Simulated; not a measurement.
## In started on a Zn site in wurtzite ZnO, 96 atoms, charge +1

Level of theory: DFT, PBEsol, PAW, plane waves.

Command:

```sh
dft run in.yaml --threads 8 --pin off --max-ram 118750MiB --runs-dir r --events-out ev --progress --plain --backend cuda --devices 0,
```

The input less its lattice and atoms:

```yaml
crystal:
  symmetry: { detect: false }
kpoints:
  mp_grid: { grid: [1, 1, 1], shift: [0.25, 0.25, 0.25] }
hamiltonian:
  xc: pbesol
total_charge: 1
scf:
  occupations: { method: fermi_dirac, width: 0.01 }
relax:
  f_tol: 0.03
  max_steps: 80
  escape_saddle: false
  adjacent_minimum: "off"
output:
  forces: true
  eigenvalues: true
  populations: true
  charged_corrections: { epsilon: 8.3 }
```

Start:

```xyz
96
Lattice="9.6898 0.0000 0.0000 0.0000 11.1888 0.0000 0.0000 0.0000 10.4290" Properties=species:S:1:pos:R:3 pbc="T T T"
Zn    1.6076    0.9312    2.6221
Zn    1.6211    0.9631    7.8378
Zn    0.0053    3.7142    2.5858
Zn    9.6709    3.7135    7.7720
Zn    4.8532    0.9005    2.5960
Zn    4.8450    0.9316    7.8258
Zn    3.1928    3.7383    2.6434
Zn    3.2323    3.7145    7.8330
Zn    1.5981    6.5204    2.6175
Zn    1.6282    6.5234    7.8016
Zn    0.0286    9.2963    2.5935
Zn    0.0365    9.3133    7.7680
Zn    8.0915    0.9407    2.6098
Zn    8.1107    0.9542    7.8142
Zn    6.4310    3.7582    2.5949
Zn    6.4371    3.7487    7.8000
Zn    4.8110    6.5262    2.5986
Zn    4.8138    6.5464    7.7921
Zn    3.2146    9.3203    2.6194
Zn    3.2405    9.2744    7.8413
Zn    8.0930    6.4791    2.5934
Zn    8.0914    6.4783    7.8148
Zn    6.4614    9.3571    2.5952
Zn    6.4751    9.3341    7.8229
Zn    0.0114    1.8855    5.2251
Zn    0.0214    1.8678   10.4049
Zn    3.1931    1.8408    5.1970
Zn    3.2512    1.8620    0.0094
Zn    1.5861    4.6462    5.1971
Zn    1.5951    4.6750    0.0185
Zn    0.0142    7.4470    5.2066
Zn    0.0407    7.4596    0.0196
Zn    6.4642    1.8221    5.1748
Zn    6.4306    1.8387   10.4196
Zn    4.8752    4.6742   10.4234
Zn    3.2532    7.4514    5.2226
Zn    3.2226    7.4363   10.4112
Zn    1.6297   10.2828    5.2253
Zn    1.6222   10.2511   10.4252
Zn    8.0698    4.6455    5.2132
Zn    8.0565    4.6700   10.4176
Zn    6.4446    7.4682    5.2001
Zn    6.4491    7.4517   10.4254
Zn    4.8536   10.2592    5.2056
Zn    4.8559   10.2611   10.4212
Zn    8.0798   10.2510    5.2148
Zn    8.0955   10.2876   10.3959
O     9.6817    1.8589    1.9882
O     9.6695    1.8480    7.1691
O     3.2302    1.8405    1.9793
O     3.2195    1.8628    7.1526
O     1.6188    4.6624    1.9691
O     1.5804    4.6443    7.2035
O     0.0111    7.4463    1.9449
O     9.6891    7.4465    7.1872
O     6.4638    1.8588    1.9778
O     6.4353    1.8267    7.1833
O     4.8558    4.6676    1.9440
O     4.8504    4.6690    7.1870
O     3.2124    7.4686    1.9797
O     3.2413    7.4275    7.1673
O     1.6573   10.2519    1.9322
O     1.6696   10.2530    7.1871
O     8.0721    4.6581    1.9398
O     8.0745    4.6476    7.1810
O     6.4665    7.4467    1.9774
O     6.4420    7.4488    7.1741
O     4.8726   10.2627    1.9918
O     4.8792   10.2667    7.2362
O     8.0559   10.2702    1.9729
O     8.0518   10.2737    7.1896
O     1.6269    0.9290    4.5407
O     1.6077    0.9424    9.8072
O     9.6678    3.7286    4.5999
O     0.0285    3.7363    9.7708
O     4.8185    0.9282    4.5650
O     4.8270    0.9215    9.7904
O     3.2250    3.6887    4.5695
O     3.2230    3.7417    9.7949
O     1.6109    6.5101    4.6080
O     1.6316    6.5327    9.7721
O     9.6802    9.3196    4.5622
O     0.0316    9.3225    9.7774
O     8.0612    0.9346    4.5462
O     8.0755    0.9568    9.7775
O     6.4313    3.7241    4.5700
O     6.4640    3.7141    9.8123
O     4.8523    6.5008    4.5762
O     4.8252    6.5189    9.7670
O     3.2270    9.2821    4.5770
O     3.2292    9.2850    9.7978
O     8.0389    6.5293    4.5793
O     8.0724    6.5244    9.7973
O     6.4652    9.3404    4.5764
O     6.4268    9.3251    9.7821
In    4.8609    4.6928    5.2452
```

Steps:

```json
{"step": "start", "energy less the first (eV)": "0.000", "largest force component (eV/Å)": "2.130"}
{"step": "1", "energy less the first (eV)": "-0.867", "largest force component (eV/Å)": "0.740"}
{"step": "2", "energy less the first (eV)": "-1.206", "largest force component (eV/Å)": "0.167"}
{"step": "3", "energy less the first (eV)": "-1.209", "largest force component (eV/Å)": "0.023"}
{"step": "4", "energy less the first (eV)": "-1.209", "largest force component (eV/Å)": "0.023"}
```

End:

```xyz
96
Lattice="9.6898 0.0000 0.0000 0.0000 11.1888 0.0000 0.0000 0.0000 10.4290" Properties=species:S:1:pos:R:3 pbc="T T T"
Zn    1.6030    0.9159    2.5866
Zn    1.6089    0.9204    7.8128
Zn    0.0000    3.7179    2.5884
Zn    0.0004    3.7201    7.8189
Zn    4.8453    0.9189    2.5984
Zn    4.8455    0.9226    7.8164
Zn    3.1925    3.6988    2.5342
Zn    3.1934    3.7010    7.8791
Zn    1.6104    6.5284    2.5999
Zn    1.6125    6.5285    7.8184
Zn    0.0010    9.3167    2.5864
Zn    0.0012    9.3159    7.8105
Zn    8.0873    0.9162    2.5864
Zn    8.0822    0.9204    7.8130
Zn    6.4971    3.6992    2.5349
Zn    6.4973    3.7012    7.8793
Zn    4.8456    6.5724    2.5357
Zn    4.8461    6.5693    7.8787
Zn    3.2247    9.3365    2.5883
Zn    3.2299    9.3292    7.8135
Zn    8.0808    6.5288    2.5998
Zn    8.0796    6.5285    7.8185
Zn    6.4668    9.3366    2.5884
Zn    6.4625    9.3297    7.8136
Zn    9.6883    1.8506    5.2087
Zn    9.6888    1.8575   10.4141
Zn    3.1999    1.7929    5.2205
Zn    3.2269    1.8379   10.4206
Zn    1.5594    4.6671    5.2242
Zn    1.5996    4.6678   10.4215
Zn    9.6892    7.4527    5.2032
Zn    9.6891    7.4592   10.4210
Zn    6.4873    1.7921    5.2206
Zn    6.4604    1.8380   10.4204
Zn    4.8434    4.6587    0.0384
Zn    3.1865    7.5188    5.2203
Zn    3.2126    7.4683   10.4220
Zn    1.5963   10.2472    5.2039
Zn    1.6101   10.2504   10.4101
Zn    8.1273    4.6672    5.2242
Zn    8.0873    4.6678   10.4218
Zn    6.5016    7.5185    5.2206
Zn    6.4755    7.4683   10.4219
Zn    4.8440   10.2599    5.2045
Zn    4.8442   10.2490   10.4177
Zn    8.0919   10.2467    5.2037
Zn    8.0783   10.2504   10.4104
O     0.0006    1.8626    1.9584
O     0.0008    1.8631    7.1783
O     3.2281    1.8401    1.9661
O     3.2314    1.8674    7.1857
O     1.6043    4.6674    1.9668
O     1.6235    4.6566    7.1889
O     0.0010    7.4515    1.9663
O     0.0013    7.4501    7.1740
O     6.4626    1.8404    1.9659
O     6.4599    1.8673    7.1858
O     4.8453    4.6600    2.0459
O     4.8455    4.6587    7.2612
O     3.2158    7.4675    1.9677
O     3.2371    7.4511    7.1852
O     1.6099   10.2495    1.9542
O     1.6150   10.2499    7.1749
O     8.0860    4.6678    1.9670
O     8.0675    4.6567    7.1890
O     6.4758    7.4678    1.9676
O     6.4554    7.4515    7.1858
O     4.8459   10.2513    1.9628
O     4.8462   10.2533    7.1753
O     8.0820   10.2495    1.9543
O     8.0776   10.2500    7.1748
O     1.5967    0.9147    4.5615
O     1.6119    0.9276    9.7817
O     9.6881    3.7102    4.5646
O     9.6882    3.7246    9.7864
O     4.8433    0.9438    4.5765
O     4.8436    0.9254    9.7848
O     3.1536    3.6767    4.5480
O     3.2322    3.7256    9.8355
O     1.6246    6.5164    4.5797
O     1.6125    6.5241    9.7867
O     9.6891    9.3042    4.5623
O     9.6890    9.3163    9.7803
O     8.0903    0.9144    4.5614
O     8.0756    0.9275    9.7818
O     6.5337    3.6765    4.5482
O     6.4546    3.7256    9.8354
O     4.8443    6.6196    4.5498
O     4.8440    6.5204    9.8355
O     3.2260    9.3482    4.5642
O     3.2296    9.3224    9.7827
O     8.0638    6.5170    4.5798
O     8.0756    6.5242    9.7867
O     6.4620    9.3481    4.5644
O     6.4587    9.3225    9.7828
In    4.8439    4.6623    5.1852
```

Self-consistency was reached.

Time: 7.9 s of wall time on one NVIDIA GB300 with 8 processor threads, on a host shared with other runs; peak host memory 2.3 GiB.

**Question.** How much energy did the relaxation gain, and which atom moved most?

**Answer.** 1.21 eV in 4 steps, from a start with small random displacements; atom 88 (O) moved 0.12 Å, the median atom 0.04 Å (drift of the whole cell removed).

The one k point has no symmetry partners, which can distort the end along one axis.
